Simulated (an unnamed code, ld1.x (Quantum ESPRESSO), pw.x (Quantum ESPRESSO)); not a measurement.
# Equation-of-state test of one TM potential (gold (Au))

- Element: Au
- Generator: ld1.x (Quantum ESPRESSO) 7.5
- Type: norm-conserving Troullier–Martins (Kleinman–Bylander form)
- Functional: PBEsol
- Relativity: scalar-relativistic
- Frozen core: [Xe] 4f14
- Valence charge: 11
- Reference configuration: 5d10 6s1 6p0
- Partial waves: 6p (bound, empty): rc 2.45 bohr; 5d (bound): rc 2.15 bohr; 6s (bound): rc 2.10 bohr
- Local potential: the s channel
- Core correction: none

Crystal test: bcc Au in pw.x 7.5, no spin, 14³ k-points, Fermi–Dirac smearing 0.01 Ry, cutoffs 75/300 Ry. The reference is all-electron LAPW (unnamed code) with the same functional, mesh and smearing; V0 and B0 come from Birch–Murnaghan fits to the pressures at five volumes. Errors are pseudo minus all-electron; Δ is the rms difference of the E(V) curves that follow from these fits, minima aligned, over ±6 % about the mean V0. Mesh and smearing are coarse, so the numbers serve the comparison and aren't converged zero-temperature values; the lattice is a test structure that the element need not adopt.

All-electron: a0 = 3.242 Å (V0 = 17.04 Å³/atom), B0 = 172.0 GPa.

How far does the potential miss the all-electron equation of state?

mean pressure error (GPa): +5.71; a0 (Å): 3.276; a0 error (%): +1.04; B0 error (%): -4.2; Δ (meV/atom): 20.0. This is a poor potential for the solid.

| V (Å³/atom) | P all-electron (GPa) | P pseudo (GPa) |
| --- | --- | --- |
| 16.197 | 10.12 | 17.21 |
| 16.623 | 4.57 | 10.88 |
| 17.049 | -0.10 | 5.52 |
| 17.475 | -4.04 | 0.99 |
| 17.901 | -7.35 | -2.84 |

At the middle volume, how do free energy and pressure move when the wave cutoff is lowered (ecutrho kept at four times it)?

```json
{"cutoff (Ry)": "34", "shift of F (meV/atom)": "+850.0", "shift of P (GPa)": "-54.56"}
{"cutoff (Ry)": "45", "shift of F (meV/atom)": "+22.5", "shift of P (GPa)": "-1.38"}
{"cutoff (Ry)": "60", "shift of F (meV/atom)": "+9.5", "shift of P (GPa)": "-0.15"}
```

The run at the middle volume (104 k-points, 7 iterations) took about 18 s on one core of a shared host (Neoverse-V1, 32 threads, 247 GiB, load 16).
